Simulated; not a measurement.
## AgS, settings compared

Run with:

```bash
dft run input.yaml --threads 1 --pin off --max-ram 2560MiB --backend cpu --events-out ev --progress --plain --runs-dir out
```

input.yaml:

```yaml
crystal:
  lattice:
    - [4.19919327, 0.01428448, 0.00541089]
    - [-2.08722646, 3.63412843, 0.03779648]
    - [0.00872901, 0.07544142, 6.75465283]
  atoms:
    - { symbol: Ag, position: [0.301362, 0.640486, 0.008043] }
    - { symbol: Ag, position: [0.680259, 0.348286, 0.509061] }
    - { symbol: S, position: [0.302909, 0.642062, 0.378795] }
    - { symbol: S, position: [0.654817, 0.347203, 0.896689] }
kpoints:
  mp_grid: { grid: [5, 5, 3], shift: [0.0, 0.5, 0.0] }
magnetization:
  spin_polarized: false
scf:
  occupations: { method: methfessel_paxton, width: 0.0957 }
hamiltonian:
  pseudopotentials: { kind: paw }
  xc: r2scan
basis:
  ecutwfc: 500
output:
  forces: true
  stress: true
  eigenvalues: true
  write_density: true
  write_potential: true
  elf: true
  volumetric_format: npy
```

Origin of the cell: a known structure type with other elements, at an estimated volume, so it need not be a known compound.

Output of this run (shortened):

```
SCF iter   1: F=—  HF=-17018.576378 eV  Δρ=7.62e-3  dr2=5.07e-2  dr2_τ=7.95e-3
SCF iter   2: F=—  HF=-17018.578977 eV  S|Δr|=    0.00e0  Δρ=2.38e-3  dr2=9.01e-3  dr2_τ=2.16e-4  defer=6
SCF iter   3: F=—  HF=-17018.578767 eV  S|Δr|=    0.00e0  Δρ=1.97e-3  dr2=5.61e-3  dr2_τ=6.19e-5  defer=6
SCF iter   4: F=—  HF=-17018.577787 eV  S|Δr|=    0.00e0  Δρ=9.03e-4  dr2=1.53e-3  dr2_τ=2.19e-5  defer=6
SCF iter   5: F=—  HF=-17018.577440 eV  S|Δr|=    0.00e0  Δρ=3.18e-4  dr2=1.28e-4  dr2_τ=9.12e-6  defer=6
SCF iter   6: F=—  HF=-17018.577414 eV  S|Δr|=    0.00e0  Δρ=8.34e-5  dr2=8.05e-6  dr2_τ=5.69e-7  defer=6
SCF iter   7: F=—  HF=-17018.577429 eV  S|Δr|=    0.00e0  Δρ=2.22e-5  dr2=7.30e-7  dr2_τ=4.27e-8  defer=6
SCF iter   8: F=—  HF=-17018.577429 eV  S|Δr|=    0.00e0  Δρ=7.46e-6  dr2=1.07e-7  dr2_τ=4.23e-9  defer=6
SCF iter   9: F=-17018.577429 eV  HF=-17018.577429 eV  S|Δr|=    0.00e0  Δρ=2.78e-6  dr2=1.87e-8  dr2_τ=5.74e-10
SCF 1 converged in 9 iterations: F = -17018.577429 eV  dr2 = 1.87e-8
SCF converged after 9 iterations
Stability not checked: this state was not tested for a lower state beside it, because cold or Methfessel-Paxton smearing, or corrected tetrahedra, fill the levels in a way that the test cannot read (fill_not_monotonic; […]
Free energy (F): -17018.577429 eV
Harris-Foulkes:  -17018.577429 eV  (|F-HF|=1.07e-8)
Internal energy: -17018.575178 eV  (E = F + TS)
E sigma→0 (E₀):  -17018.576866 eV
Entropy (-TS):   -0.002251 eV (-0.563 meV/atom)
Fermi energy:    5.562765 eV
--- Per-component energies (eV) ---
  E_band       = -907.716505
  E_kinetic    = 1258.003347
  E_local      = -7197.327093  (includes V_loc(G=0)·N_el)
  E_nonlocal   = 221.094042
  E_hartree    = 3166.914884
  E_xc         = -533.819851
  E_vxc        = -706.327340  (∫ρ·V_xc dr)
  E_paw        = -9063.378476  (= ΣΔE_a)
  E_vpaw       = -863.819022  (= ΣTr[D̂ρ^β])
  E_aug_tail   = 0.000125  (compensation charges beyond the density's cutoff)
  E_vtau       = 46.831473  (kinetic-family band-sum trace: ∫τ·v_τ [+ j·A + Jᵃ·Aᵃ] dr)
  E_ewald      = -4868.824000
  E_core_change = -1.238155  (= ΣΔE_core)
  E_smearing   = -0.002251  (= −TS)
  Σ components = -17018.577429   (vs F -17018.577429, Δ=0.00e0)
--- Forces (eV/Å), atoms counted from 1 ---
  atom   1  Ag    -0.025634     0.265220     0.034424
  atom   2  Ag    -0.331043    -0.236048     0.130708
  atom   3  S      0.314483     0.291626     0.181791
  atom   4  S      0.042195    -0.320784    -0.346902
  max |Σ_I F_I| component: 2.06e-5 eV/Å
--- Stress (GPa, compression-positive) ---
       -4.954972       0.263259      -0.389694
        0.263259      -6.430164      -0.153031
       -0.389693      -0.153030      -5.216133
  P = ⅓ Tr σ = -5.5338 GPa (-55.338 kbar)
```

The same input was run again with these changes:

1. `kpoints.mp_grid.shift` [0.0, 0.5, 0.0] → [0.5, 0.5, 0.5]; `basis.ecutrho_ratio` default → 9
2. `scf.lower_state_search` default → standard; `scf.occupations.width` 0.0957 → 0.05
3. `kpoints.mp_grid.grid` [5, 5, 3] → [8, 8, 4]; `scf.occupations.method` methfessel_paxton → gaussian; `scf.occupations.width` 0.0957 → 0.15; `kpoints.mp_grid.shift` [0.0, 0.5, 0.0] → [0.5, 0.5, 0.5]
4. `basis.xc_grid` default → 4

```
 run        end  SCF iterations  P (GPa)  max force component (eV/Å)  gap on mesh (eV)  moment (μB)  ΔE(σ→0) (meV/atom)
base  converged               9    -5.53                       0.347              none            –                   0
   1  converged               8    -5.65                       0.425              none            –               -7.47
   2  converged               8    -5.54                       0.354              none            –                0.00
   3  converged               8    -5.48                       0.373              none            –               -3.16
   4  converged               9    -5.53                       0.347              none            –                0.00
```

Energies are compared only where functional, datasets, charge and starting cell are the same.

Caveats of the base run: the k mesh is coarse if the cell is a metal.

The base run ran for 15 s of wall time on 1 CPU thread(s) of a shared host, from the program's own first density.
